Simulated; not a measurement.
Method: DFT PBE, scalar-relativistic, plane waves, PAW. Settings: cutoff 420 eV, Γ-centred meshes spaced at most about 0.3 Å⁻¹, and about 0.25 Å⁻¹ or finer for metals (2π included), Gaussian smearing. No spin polarisation.

All energies are static (0 K, no zero-point motion).

Question: Order these relaxed structures of Sn2TeAs2 by energy, lowest first, with the energy over the lowest of them.
A.

```
CELL_PARAMETERS angstrom
-2.68341 2.68341 4.59294
2.68341 -2.68341 4.59294
2.68341 2.68341 -4.59294
ATOMIC_POSITIONS crystal
Sn 0.75000 0.25000 0.50000
Sn 0.25000 0.75000 0.50000
Te 0.00000 0.00000 0.00000
As 0.63672 0.63672 0.00000
As 0.36328 0.36328 0.00000
```

B.

```
CELL_PARAMETERS angstrom
3.74672 -4.64826 0.00000
3.74672 4.64826 0.00000
0.00000 0.00000 4.02249
ATOMIC_POSITIONS crystal
Sn 0.16081 0.83919 0.00000
Sn 0.83919 0.16081 0.00000
Te 0.50000 0.50000 0.50000
As 0.00000 0.50000 0.50000
As 0.50000 0.00000 0.50000
```

C.

```
CELL_PARAMETERS angstrom
-2.56893 2.56893 5.03636
2.56893 -2.56893 5.03636
2.56893 2.56893 -5.03636
ATOMIC_POSITIONS crystal
Sn 0.35681 0.35681 0.00000
Sn 0.64319 0.64319 0.00000
Te 0.00000 0.00000 0.00000
As 0.75000 0.25000 0.50000
As 0.25000 0.75000 0.50000
```

Answer: A (0 meV/atom), B (51 meV/atom), C (156 meV/atom). Forms: A I4/mmm; B Cmmm; C I4/mmm. Counting As or Te atoms around Sn (for each partner element, those within 1.25 times its shortest distance or 1.15 times the sum of covalent radii, where it is the nearest in units of that sum or under 1.3; a plus sign parts groups by distance over the sum of covalent radii): A has Sn 4+4; B has Sn 4; C has Sn 4+5. A holds As–As pairs (shortest 2.51 Å) (bonds between like non-metal atoms; other contacts aren't counted). All come from invented guesses. The lowest form computed isn't among them: it has space group Amm2 (No. 38), 29.0 Å³/atom and lies 15 meV/atom below the best shown.

Spin–orbit coupling, which can matter for Te, is left out. Cells relaxed within their symmetry can be saddle points. Some candidate types were left out of the draw beforehand, so a known form may be missing.
